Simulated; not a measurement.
An input:

```yaml
crystal:
  lattice:
    - [1.447097498, -4.1827966452, 0.0227837405]
    - [1.447097498, 4.1827966452, 0.0227837405]
    - [-0.0680356761, 0.0, 3.6166481898]
  atoms:
    - { symbol: Ga, position: [0.8674099441, 0.1325900559, 0.25] }
    - { symbol: Ga, position: [0.1325900559, 0.8674099441, 0.75] }
hamiltonian:
  xc: blyp
  pseudopotentials:
    kind: paw
    paw:
      Ga: "pseudopotentials/Ga.paw"
basis:
  ecutwfc: 420
  fft_grid_basis: typed
kpoints:
  mp_grid: { grid: [19, 19, 14], shift: [0, 0, 0] }
magnetization:
  spin_polarized: false
scf:
  occupations: { method: fermi_dirac, width: 0.1 }
```

Terminal output

```
Engine: dft, aarch64-unknown-linux-gnu
Pseudopotentials: kind: paw
Pseudopotential: Ga, paw, valence charge 13, recommended cutoff 420 eV (normal) 
Functional definition: BLYP
  parameter beta = 0.0042
  parameter a = 0.04918
  parameter b = 0.132
  parameter c = 0.2533
  parameter d = 0.349
  exchange = b88_x(beta = beta)
  correlation = lyp_c(a = a, b = b, c = c, d = d)
Crystal: 2 atoms, lattice volume = 43.795 Å³
Basis set: ecut = 420 eV, 841 PW (Γ), exchange–correlation on 60×60×50 points (8 copies of the dense FFT grid, shifted against one another)
Bands: 17, of which v1, the nominal top of the filled ones, is band 13 counted from 1 (12 counted from 0)
Symmetry: 4 space group operations
Space group: C2/c (ITA 15), of the structure as read, at distance tolerance 3.5e-5 Å
k-points: 1340 of 5054
Non-local potential: Ga, projectors of the file, l = 0: 2, l = 1: 2, l = 2: 3, l = 3: 1
PAW form: soft (Blöchl's): semilocal exchange-correlation on the pseudo side does not see the compensation charge
PAW frozen core: Ga, regenerated for the run's functional, and the local potential with it (the file was generated under x = pbe(κ = 0.804, μ = 0.2195149727645171), c = pbe(β = 0.06672455060314922))
PAW one-centre angular grid: Ga, 590 points (default); XC on 64 Gauss nodes
Initial density: superposition of atomic densities (neutral atoms: chi_scale 0, normalization atom), corrected by the library's trained network
Initial wavefunctions: pseudopotential atomic-orbital guess
Functional: x = b88, c = lyp
SCF iter   1: F=—  HF=-7585.633227 eV  |F-HF|=—  |Δ(HF+E_count)|=         —  Δρ=8.24e-3  dr2=1.98e-2  ethr=1.77e-3  ⟨swp⟩=5.2  Hψ=105093  notcnv=0
SCF iter   2: F=—  HF=-7585.629942 eV  |F-HF|=—  |Δ(HF+E_count)|=   3.29e-3  Δρ=5.02e-3  dr2=9.38e-3  ethr=7.62e-5  ⟨swp⟩=1.0  Hψ=33515  notcnv=0
SCF iter   3: F=—  HF=-7585.628668 eV  |F-HF|=—  |Δ(HF+E_count)|=   1.27e-3  Δρ=7.56e-4  dr2=3.42e-4  ethr=3.61e-5  ⟨swp⟩=2.0  Hψ=25161  notcnv=0
SCF iter   4: F=—  HF=-7585.628659 eV  |F-HF|=—  |Δ(HF+E_count)|=   8.97e-6  Δρ=6.03e-4  dr2=1.21e-4  ethr=1.32e-6  ⟨swp⟩=2.0  Hψ=38170  notcnv=0
SCF iter   5: F=—  HF=-7585.628690 eV  |F-HF|=—  |Δ(HF+E_count)|=   3.12e-5  Δρ=1.96e-4  dr2=1.19e-5  ethr=4.67e-7  ⟨swp⟩=2.0  Hψ=40279  notcnv=0
SCF iter   6: F=—  HF=-7585.628692 eV  |F-HF|=—  |Δ(HF+E_count)|=   2.11e-6  Δρ=5.69e-5  dr2=1.69e-6  ethr=4.56e-8  ⟨swp⟩=2.0  Hψ=40054  notcnv=0
SCF iter   7: F=—  HF=-7585.628694 eV  |F-HF|=—  |Δ(HF+E_count)|=   1.89e-6  Δρ=1.80e-5  dr2=1.30e-7  ethr=6.52e-9  ⟨swp⟩=2.0  Hψ=27008  notcnv=0
SCF iter   8: F=-7585.628694 eV  HF=-7585.628694 eV  |F-HF|=3.44e-9  |Δ(HF+E_count)|=   9.92e-8  Δρ=4.67e-6  dr2=9.45e-9  ethr=3.85e-10  ⟨swp⟩=2.0  Hψ=45647  notcnv=0
SCF 1 converged in 8 iterations: F = -7585.628694 eV  dr2 = 9.45e-9
SCF converged after 8 iterations
Free energy (F): -7585.628694 eV
Harris-Foulkes:  -7585.628694 eV  (|F-HF|=3.44e-9)
Internal energy: -7585.599810 eV  (E = F + TS)
E sigma→0 (E₀):  -7585.614252 eV
Entropy (-TS):   -0.028884 eV (-14.442 meV/atom)
Fermi energy:    8.232529 eV
--- Per-component energies (eV) ---
  E_band       = -109.086194
  E_kinetic    = 228.863696
  E_local      = -3815.514667  (includes V_loc(G=0)·N_el)
  E_nonlocal   = 833.370796
  E_hartree    = 1781.036699
  E_xc         = -136.448844
  E_vxc        = -112.582964  (∫ρ·V_xc dr)
  E_paw        = -3990.640032  (= ΣΔE_a)
  E_vpaw       = -805.291308  (= ΣTr[D̂ρ^β])
  E_aug_tail   = -0.000250  (compensation charges beyond the density's cutoff)
  E_ewald      = -2486.299480
  E_core_change = 0.032272  (= ΣΔE_core)
  E_smearing   = -0.028884  (= −TS)
  E_closure    = -0.000000  (closes the sum)
  Σ components = -7585.628694   (vs F -7585.628694, Δ=0.00e0)
```

Cost: the run behind this (2 atoms in its input) needed 22 s of wall time on 2 threads (processor not recorded). The program was a development build.
